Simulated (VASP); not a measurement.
# B49N50 (a cell with a defect) in VASP: hyperfine couplings with PBE

Aim: the hyperfine couplings of B49N50 (a cell with a defect) with PBE.

All numbers are computed with VASP 6.6.1; they aren't measurements. Logs are shortened: lines on timing, memory, paths and dates and some standing lists are left out, and cuts for length are marked.

### 1 The crystal as given

The cell holds a defect, 99 atoms: a = 12.560 Å, b = 12.560 Å, c = 6.660 Å, α = 90.00°, β = 90.00°, γ = 120.00°.

The cell was built by a generator and needn't be a form met in nature.

### 2 Hyperfine couplings, PBE, collinear spin, ferromagnetic start

Input file INCAR:

```
SYSTEM = B49N50
PREC = Accurate
ENCUT = 420
EDIFF = 1E-7
ISMEAR = 0
SIGMA = 0.01
LREAL = .FALSE.
LASPH = .TRUE.
NELM = 100
ALGO = Normal
ISIF = 2
LWAVE = .FALSE.
LCHARG = .FALSE.
ISPIN = 2
MAGMOM = 0.66 0 0.66 0 0 0 0 0 0 0 0 0 0 0 0 0 0 0 0 0 0 0 0 0 0 0 0 0 0 0 0 0 0 0 0 0 0 0 0 0 0.66 0 0 0 0 0 0 0 0 0 0 0 0 0 0 0 0 0 0 0 0 0 0 0 0 0 0 0 0 0 0 0 0 0 0 0 0 0 0 0 0 0 0 0 0 0 0 0 0 0 0 0 0 0 0 0 0 0 0
LORBIT = 11
NUPDOWN = 2
GGA = PE
LHYPERFINE = .TRUE.
NELECT = 398
ISYM = 0
NCORE = 4
LDMATRIX = .TRUE.
NGYROMAG = 3.0777 13.663
LEFG = .TRUE.
QUAD_EFG = 20.44 0
```

Input file KPOINTS:

```
Automatic mesh
0
G
  2 2 1
  0 0 0
```

Input file POSCAR:

```
B49N50                                  
1.0
   12.5600000000      0.0000000000      0.0000000000
   -6.2800000000     10.8772790715      0.0000000000
    0.0000000000      0.0000000000      6.6600000000
  N               B             
    50    49
Direct
     0.1369203494089356    0.0630848456331154    0.2499999998755818
     0.0666662083576498    0.1333323906449879    0.7500000012887594
     0.1369184838618161    0.2738369002568811    0.2499999935295660
     0.0665833787230174    0.3333254107214145    0.7500000006176958
     0.1334971677269516    0.4674139172165651    0.2500000013781207
     0.0666093444424113    0.5333115844548073    0.7500000012634497
[... 91 lines left out ...]
     0.8682871476866473    0.9346232673911783    0.2500000011870164
     0.9334787817577526    0.8669575237366988    0.7500000025125513
```

Potentials or basis: VASP PAW PBE potentials, release 64 (N, B).

On the command line:

```sh
cat potpaw_PBE.64/N/POTCAR potpaw_PBE.64/B/POTCAR > POTCAR
mpirun -np 8 vasp_std > vasp.out
```

OUTCAR:

```text
SYSTEM = B49N50
   PREC = Accurate
   ENCUT = 420
   EDIFF = 1E-7
   ISMEAR = 0
   LREAL = .FALSE.
   LASPH = .TRUE.
   NELM = 100
   ISIF = 2
   ISPIN = 2
   LORBIT = 11
   NUPDOWN = 2
   GGA = PE
   NELECT = 398
   ISYM = 0

 ion  position               nearest neighbor table
   1  0.137  0.063  0.250-  58 1.40  60 1.40
   2  0.067  0.133  0.750-  51 1.44  91 1.44  53 1.44
   3  0.137  0.274  0.250-  62 1.40  52 1.40
   4  0.067  0.333  0.750-  55 1.45  93 1.45  53 1.45
   5  0.133  0.467  0.250-  54 1.44  64 1.45  52 1.48
   6  0.067  0.533  0.750-  57 1.45  95 1.45  55 1.45
   7  0.133  0.667  0.250-  66 1.45  54 1.45  56 1.45
   8  0.067  0.733  0.750-  57 1.45  97 1.45  59 1.45
   9  0.133  0.866  0.250-  56 1.44  68 1.45  58 1.48
[... 88 lines left out ...]
  98  0.868  0.935  0.250-  41 1.40  49 1.45  39 1.48
  99  0.933  0.867  0.750-  10 1.45  50 1.45  48 1.45

IMPORTANT INFORMATION: All symmetrisations will be switched off!
NOSYMM: (Re-)initialisation of all symmetry stuff for point group C_1.

----------------------------------------------------------------------------------------

                                     Primitive cell

  volume of cell :     909.8800

  direct lattice vectors                    reciprocal lattice vectors
    12.560000000  0.000000000  0.000000000     0.079617834  0.045967378  0.000000000
    -6.280000000 10.877279072  0.000000000     0.000000000  0.091934756  0.000000000
     0.000000000  0.000000000  6.660000000     0.000000000  0.000000000  0.150150150

  length of vectors
    12.560000000 12.560000000  6.660000000     0.091934756  0.091934756  0.150150150

  position of ions in fractional coordinates (direct lattice)
     0.136920349  0.063084846  0.250000000
     0.066666208  0.133332391  0.750000001
     0.136918484  0.273836900  0.249999994
     0.066583379  0.333325411  0.750000001
     0.133497168  0.467413917  0.250000001
     0.066609344  0.533311584  0.750000001
[... 91 lines left out ...]
     0.868287148  0.934623267  0.250000001
     0.933478782  0.866957524  0.750000003

  ion indices of the primitive-cell ions
   primitive index   ion index
                 1           1
                 2           2
                 3           3
                 4           4
                 5           5
                 6           6
[... 91 lines left out ...]
                98          98
                99          99

----------------------------------------------------------------------------------------

 KPOINTS: Automatic mesh

Automatic generation of k-mesh.
 Grid dimensions read from file:
 generate k-points for:    2    2    1

 Generating k-lattice:

  Cartesian coordinates                     Fractional coordinates (reciprocal lattice)
     0.039808917  0.022983689  0.000000000     0.500000000  0.000000000  0.000000000
     0.000000000  0.045967378  0.000000000     0.000000000  0.500000000  0.000000000
     0.000000000  0.000000000  0.150150150     0.000000000  0.000000000  1.000000000

  Length of vectors
     0.045967378  0.045967378  0.150150150

  Shift w.r.t. Gamma in fractional coordinates (k-lattice)
     0.000000000  0.000000000  0.000000000

 Subroutine IBZKPT returns following result:
 ===========================================

 Found      4 irreducible k-points:

 Following reciprocal coordinates:
            Coordinates               Weight
  0.000000  0.000000  0.000000      1.000000
  0.500000 -0.000000  0.000000      1.000000
  0.000000  0.500000  0.000000      1.000000
  0.500000  0.500000  0.000000      1.000000
   k-points           NKPTS =      4   k-points in BZ     NKDIM =      4   number of bands    NBANDS=    250
   number of dos      NEDOS =    301   number of ions     NIONS =     99
   total plane-waves  NPLWV = 338688
   dimension x,y,z NGX =    84 NGY =   84 NGZ =   48
   dimension x,y,z NGXF=   168 NGYF=  168 NGZF=   96
   ions per type =              50  49
   NGX,Y,Z   is equivalent  to a cutoff of  11.12, 11.12, 11.98 a.u.
   NGXF,Y,Z  is equivalent  to a cutoff of  22.24, 22.24, 23.96 a.u.
 SYSTEM =  B49N50
[... 1806 lines left out ...]
  volume of cell :      909.88
      direct lattice vectors                 reciprocal lattice vectors
    12.560000000  0.000000000  0.000000000     0.079617834  0.045967378  0.000000000
    -6.280000000 10.877279072  0.000000000     0.000000000  0.091934756  0.000000000
     0.000000000  0.000000000  6.660000000     0.000000000  0.000000000  0.150150150

 POSITION                                       TOTAL-FORCE (eV/Angst)
 -----------------------------------------------------------------------------------
      1.32355      0.68619      1.66500         0.000952     -0.000653      0.000000
      0.00000      1.45029      4.99500        -0.000003     -0.000146     -0.000000
      0.00000      2.97860      1.66500        -0.000020      0.001119      0.000000
     -1.25700      3.62567      4.99500        -0.001283      0.000556     -0.000000
     -1.25863      5.08419      1.66500        -0.001087      0.002357      0.000000
     -2.51258      5.80098      4.99500        -0.002910     -0.001335     -0.000000
[... 91 lines left out ...]
      5.03625     10.16616      1.66500        -0.001683      0.001329      0.000000
      6.28000      9.43014      4.99500         0.000002      0.000011     -0.000000
 -----------------------------------------------------------------------------------
    total drift:                               -0.000037      0.000221      0.000001

  FREE ENERGIE OF THE ION-ELECTRON SYSTEM (eV)
  ---------------------------------------------------
  free  energy   TOTEN  =      -857.4237748686 eV

  energy  without entropy=     -857.4237748686  energy(sigma->0) =     -857.42377487

 Electric field gradients (V/A^2)
---------------------------------------------------------------------
 ion       V_xx      V_yy      V_zz      V_xy      V_xz      V_yz
---------------------------------------------------------------------
   1      24.267    -4.290   -19.977   -24.728     0.000    -0.000
   2       2.678     2.684    -5.363     0.001    -0.000     0.000
   3     -18.567    38.544   -19.976     0.003    -0.000    -0.000
   4       2.472     2.985    -5.458     0.182     0.000     0.000
   5       1.352     4.435    -5.787    -0.669    -0.000     0.000
   6       2.266     2.507    -4.773     0.069    -0.000    -0.000
[... 91 lines left out ...]
  98     -12.482   -20.435    32.917     3.529    -0.000    -0.000
  99     -18.185   -16.665    34.850    -0.000     0.000    -0.000
---------------------------------------------------------------------

 Electric field gradients after diagonalization (V/A^2)
 (convention: |V_zz| > |V_xx| > |V_yy|)
----------------------------------------------------------------------
 ion       V_xx      V_yy      V_zz     asymmetry (V_yy - V_xx)/ V_zz
----------------------------------------------------------------------
   1     -19.977   -18.565    38.543       0.037
   2       2.684     2.678    -5.363       0.001
   3     -19.976   -18.567    38.544       0.037
   4       3.043     2.414    -5.458       0.115
   5       4.574     1.213    -5.787       0.581
   6       2.525     2.247    -4.773       0.058
[... 91 lines left out ...]
  98     -21.775   -11.142    32.917       0.323
  99     -18.185   -16.665    34.850       0.044
----------------------------------------------------------------------

           NMR quadrupolar parameters

 Cq : quadrupolar parameter    Cq=e*Q*V_zz/h
 eta: asymmetry parameters     (V_yy - V_xx)/ V_zz
 Q  : nuclear electric quadrupole moment in mb (millibarn)
----------------------------------------------------------------------
 ion       Cq(MHz)       eta       Q (mb)
----------------------------------------------------------------------
   1       1.905       0.037      20.440
   2      -0.265       0.001      20.440
   3       1.905       0.037      20.440
   4      -0.270       0.115      20.440
   5      -0.286       0.581      20.440
   6      -0.236       0.058      20.440
[... 91 lines left out ...]
  98       0.000       0.323       0.000
  99       0.000       0.044       0.000
----------------------------------------------------------------------

 Fermi contact (isotropic) hyperfine coupling parameter (MHz)
 -------------------------------------------------------------
  ion      A_pw      A_1PS     A_1AE     A_1c      A_tot
 -------------------------------------------------------------
   1      11.984    12.033    60.810   -13.486    60.761
   2      -0.018    -0.018    -0.221     0.012    -0.221
   3      11.984    12.032    60.811   -13.486    60.763
   4      -0.016    -0.016    -0.037     0.021    -0.037
   5       0.804     0.807     5.960    -0.792     5.957
   6      -0.001    -0.001     0.001     0.002     0.001
[... 91 lines left out ...]
  98      -0.048    -0.041     1.481     0.170     1.474
  99      -0.005    -0.005    -0.016     0.014    -0.016
 -------------------------------------------------------------

 Dipolar hyperfine coupling parameters (MHz)
 ---------------------------------------------------------------------
  ion      A_xx      A_yy      A_zz      A_xy      A_xz      A_yz
 ---------------------------------------------------------------------
   1      17.341    -3.943   -13.398   -18.432    -0.000     0.000
   2      -0.146    -0.146     0.291     0.000     0.000    -0.000
   3     -14.584    27.980   -13.397    -0.000     0.000    -0.000
   4      -0.077    -0.030     0.107    -0.036    -0.000    -0.000
   5      -0.788     1.760    -0.973    -0.739    -0.000     0.000
   6      -0.026     0.024     0.002    -0.047     0.000    -0.000
[... 91 lines left out ...]
  98      -1.339     5.229    -3.889    -0.724     0.000    -0.000
  99      -0.385    -0.004     0.389    -0.000     0.000    -0.000
 ---------------------------------------------------------------------

 Total hyperfine coupling parameters after diagonalization (MHz)
 (convention: |A_zz| > |A_xx| > |A_yy|)
 ----------------------------------------------------------------------
  ion      A_xx      A_yy      A_zz     asymmetry (A_yy - A_xx)/ A_zz
 ----------------------------------------------------------------------
   1      47.363    46.177    88.743      -0.013
   2      -0.367     0.070    -0.367      -1.191
   3      47.366    46.180    88.743      -0.013
   4       0.069    -0.047    -0.134       0.872
   5       4.984     4.970     7.916      -0.002
   6       0.053     0.003    -0.054       0.939
[... 91 lines left out ...]
  98      -2.415     0.056     6.781       0.364
  99       0.373    -0.020    -0.402       0.977
 ---------------------------------------------------------------------

 Spin-spin contribution to zero-field splitting tensor (MHz)
 ---------------------------------------------------------------
      D_xx      D_yy      D_zz      D_xy      D_xz      D_yz
 ---------------------------------------------------------------
   -936.036  -935.903  1871.936    -0.076     0.000     0.000
 ---------------------------------------------------------------

 after diagonalization
 ---------------------------------------------
     D_diag          eigenvector (x,y,z)
 ---------------------------------------------
   -935.868       0.412    -0.911     0.000
   -936.071       0.911     0.412    -0.000
   1871.936       0.000     0.000     1.000
---------------------------------------------

 total charge

# of ion       s       p       d       tot
------------------------------------------
    1        1.256   2.576   0.000   3.833
    2        1.233   2.766   0.000   4.000
    3        1.256   2.576   0.000   3.833
    4        1.232   2.762   0.000   3.994
    5        1.233   2.747   0.000   3.981
    6        1.232   2.759   0.000   3.991
[... 91 lines left out ...]
   98        0.747   1.440   0.000   2.187
   99        0.742   1.417   0.000   2.159
--------------------------------------------------
tot         98.106 207.055   0.000 305.161

 magnetization (x)

# of ion       s       p       d       tot
------------------------------------------
    1        0.040   0.394   0.000   0.434
    2       -0.000  -0.000   0.000  -0.001
    3        0.040   0.394   0.000   0.434
    4       -0.000  -0.001   0.000  -0.001
    5        0.004   0.023   0.000   0.027
    6        0.000  -0.000   0.000  -0.000
[... 91 lines left out ...]
   98        0.001   0.001   0.000   0.002
   99       -0.000  -0.000   0.000  -0.000
--------------------------------------------------
tot          0.157   1.384   0.000   1.541
```

Wall time 32 min (8 MPI ranks of AMD EPYC 9R45 (Zen 5), shared host); peak memory 0.31 GiB.

What came out:

| Property | Result |
| --- | --- |
| Free energy | -857.4238 eV |
| Largest force | 0.007 eV/Å |
| Net moment | 2.00 μB per cell |
| Site moments | N +0.43, -0.00, +0.03, +0.00, +0.01; B +0.00, +0.01, -0.00 μB |
| Valence electrons inside the program's atomic spheres | N 3.83, 4.00, 3.99, 3.98; B 2.15, 2.19, 2.17, 2.16 |

Forces on the atoms (eV/Å):
```
N    0.001 -0.001  0.000
N    0.000  0.000  0.000
N    0.000  0.001  0.000
N   -0.001  0.001  0.000
N   -0.001  0.002  0.000
N   -0.003 -0.001  0.000
N   -0.007 -0.003  0.000
N   -0.003 -0.001  0.000
N    0.002 -0.002  0.000
N    0.000 -0.002  0.000
N    0.003 -0.001  0.000
N    0.001  0.001  0.000
N    0.000  0.000  0.000
N    0.001  0.001  0.000
N    0.001  0.002  0.000
N    0.000 -0.001  0.000
N    0.000  0.003  0.000
N   -0.002 -0.001  0.000
N    0.003 -0.001  0.000
N   -0.001  0.000  0.000
N    0.000  0.007  0.000
N    0.000  0.003  0.000
N    0.000  0.000  0.000
N    0.000  0.000  0.000
N    0.000  0.001  0.000
N    0.003 -0.001  0.000
N    0.007 -0.003  0.000
N    0.002 -0.001  0.000
N   -0.003 -0.001  0.000
N    0.000  0.002  0.000
N   -0.003 -0.001  0.000
N    0.000  0.003  0.000
N    0.000  0.000  0.000
N    0.000  0.001  0.000
N    0.000  0.000  0.000
N    0.001  0.000  0.000
N    0.000  0.000  0.000
N    0.003 -0.001  0.000
N   -0.002 -0.002  0.000
N    0.001  0.000  0.000
N   -0.001 -0.001  0.000
N   -0.001  0.001  0.000
N    0.000  0.000  0.000
N    0.000  0.000  0.000
N    0.000  0.001  0.000
N   -0.001  0.000  0.000
N    0.000  0.000  0.000
N    0.000 -0.001  0.000
N    0.000  0.000  0.000
N    0.000 -0.002  0.000
B    0.001  0.000  0.000
B    0.003  0.001  0.000
B    0.000  0.000  0.000
B    0.006 -0.003  0.000
B    0.001  0.003  0.000
B    0.000  0.006  0.000
B    0.004  0.002  0.000
B    0.002  0.001  0.000
B    0.003  0.000  0.000
B   -0.001 -0.004  0.000
B    0.002 -0.003  0.000
B   -0.003  0.001  0.000
B    0.000  0.000  0.000
B    0.000  0.001  0.000
B   -0.001  0.003  0.000
B    0.000  0.001  0.000
B    0.000  0.002  0.000
B    0.002 -0.001  0.000
B    0.003 -0.001  0.000
B   -0.005 -0.004  0.000
B    0.000 -0.004  0.000
B    0.000  0.000  0.000
B    0.000 -0.002  0.000
B   -0.006 -0.003  0.000
B   -0.001  0.001  0.000
B    0.000  0.001  0.000
B   -0.004  0.002  0.000
B    0.000 -0.001  0.000
B   -0.003 -0.001  0.000
B    0.005 -0.004  0.000
B   -0.002 -0.003  0.000
B    0.000 -0.006  0.000
B    0.000 -0.002  0.000
B   -0.004  0.003  0.000
B    0.000  0.000  0.000
B    0.000  0.006  0.000
B   -0.002  0.000  0.000
B   -0.002 -0.001  0.000
B   -0.003  0.000  0.000
B    0.001 -0.004  0.000
B   -0.001  0.000  0.000
B    0.000  0.000  0.000
B    0.000  0.000  0.000
B    0.004  0.003  0.000
B    0.001  0.001  0.000
B    0.000  0.001  0.000
B    0.002  0.000  0.000
B   -0.002  0.001  0.000
B    0.000  0.000  0.000
```

Hyperfine coupling, principal values (MHz):
```
atom            values
 1 N  47.4, 46.2, 88.7
 2 N   -0.4, 0.1, -0.4
 3 N  47.4, 46.2, 88.7
 4 N    0.1, 0.0, -0.1
 5 N     5.0, 5.0, 7.9
 6 N    0.1, 0.0, -0.1
 7 N     0.7, 0.7, 1.2
 8 N    0.1, 0.0, -0.1
 9 N     5.0, 5.0, 7.9
10 N    0.1, 0.0, -0.1
11 N     5.0, 5.0, 7.9
12 N    0.1, 0.0, -0.1
13 N     1.0, 0.4, 1.9
14 N    0.1, 0.0, -0.1
15 N     5.0, 5.0, 7.9
16 N    0.0, 0.0, -0.1
17 N     0.2, 0.2, 0.4
18 N     0.0, 0.0, 0.0
19 N     0.2, 0.2, 0.4
20 N    0.0, 0.0, -0.1
21 N     0.7, 0.7, 1.2
22 N    0.1, 0.0, -0.1
23 N     0.0, 0.0, 0.1
24 N     0.0, 0.0, 0.0
25 N     0.0, 0.0, 0.1
26 N    0.1, 0.0, -0.1
27 N     0.7, 0.7, 1.2
28 N     0.0, 0.0, 0.0
29 N     0.2, 0.2, 0.4
30 N     0.0, 0.0, 0.0
31 N     5.0, 5.0, 7.9
32 N    0.1, 0.0, -0.1
33 N     0.0, 0.0, 0.1
34 N     0.0, 0.0, 0.0
35 N    0.0, 0.0, -0.1
36 N     0.0, 0.0, 0.0
37 N     0.0, 0.0, 0.1
38 N    0.1, 0.0, -0.1
39 N     5.0, 5.0, 7.9
40 N    0.0, 0.0, -0.1
41 N  47.4, 46.2, 88.7
42 N    0.1, 0.0, -0.1
43 N     1.0, 0.4, 1.9
44 N     0.0, 0.0, 0.0
45 N     0.0, 0.0, 0.1
46 N     0.0, 0.0, 0.0
47 N     0.0, 0.0, 0.1
48 N     0.0, 0.0, 0.0
49 N     1.0, 0.4, 1.9
50 N    0.1, 0.0, -0.1
51 B   -0.7, -0.4, 1.3
52 B    -2.4, 0.1, 6.8
53 B   -0.7, -0.4, 1.3
54 B     2.8, 2.5, 4.2
55 B    0.2, 0.1, -0.4
56 B     2.8, 2.5, 4.2
57 B    -0.2, 0.0, 0.2
58 B    -2.4, 0.1, 6.8
59 B    0.2, 0.1, -0.4
60 B    -2.4, 0.1, 6.8
61 B    0.2, 0.1, -0.4
62 B    -2.4, 0.1, 6.8
63 B    0.4, 0.0, -0.4
64 B   -1.2, 0.0, -1.8
65 B    0.2, 0.1, -0.4
66 B   -0.3, 0.1, -0.5
67 B    -0.1, 0.0, 0.1
68 B   -1.2, 0.0, -1.8
69 B    -0.1, 0.0, 0.1
70 B     2.8, 2.5, 4.2
71 B    -0.2, 0.0, 0.2
72 B  -0.8, -0.1, -1.1
73 B    -0.2, 0.0, 0.2
74 B     2.8, 2.5, 4.2
75 B    -0.2, 0.0, 0.2
76 B   -0.3, 0.1, -0.5
77 B    -0.2, 0.0, 0.2
78 B   -0.3, 0.1, -0.5
79 B    -0.1, 0.0, 0.1
80 B     2.8, 2.5, 4.2
81 B    0.2, 0.1, -0.4
82 B    -0.2, 0.0, 0.3
83 B    -0.2, 0.0, 0.2
84 B    -0.2, 0.0, 0.3
85 B    0.0, 0.0, -0.1
86 B     2.8, 2.5, 4.2
87 B    -0.2, 0.0, 0.2
88 B   -1.2, 0.0, -1.8
89 B    0.2, 0.1, -0.4
90 B    -2.4, 0.1, 6.8
91 B   -0.7, -0.4, 1.3
92 B  -0.8, -0.1, -1.0
93 B    0.4, 0.0, -0.4
94 B    -0.2, 0.0, 0.3
95 B    -0.2, 0.0, 0.2
96 B  -0.8, -0.1, -1.0
97 B    -0.2, 0.0, 0.2
98 B    -2.4, 0.1, 6.8
99 B    0.4, 0.0, -0.4
```

Caveat: the cell carries a net charge on a neutralising background, which shifts energy and pressure; the total moment is fixed, so each spin has its own Fermi level.
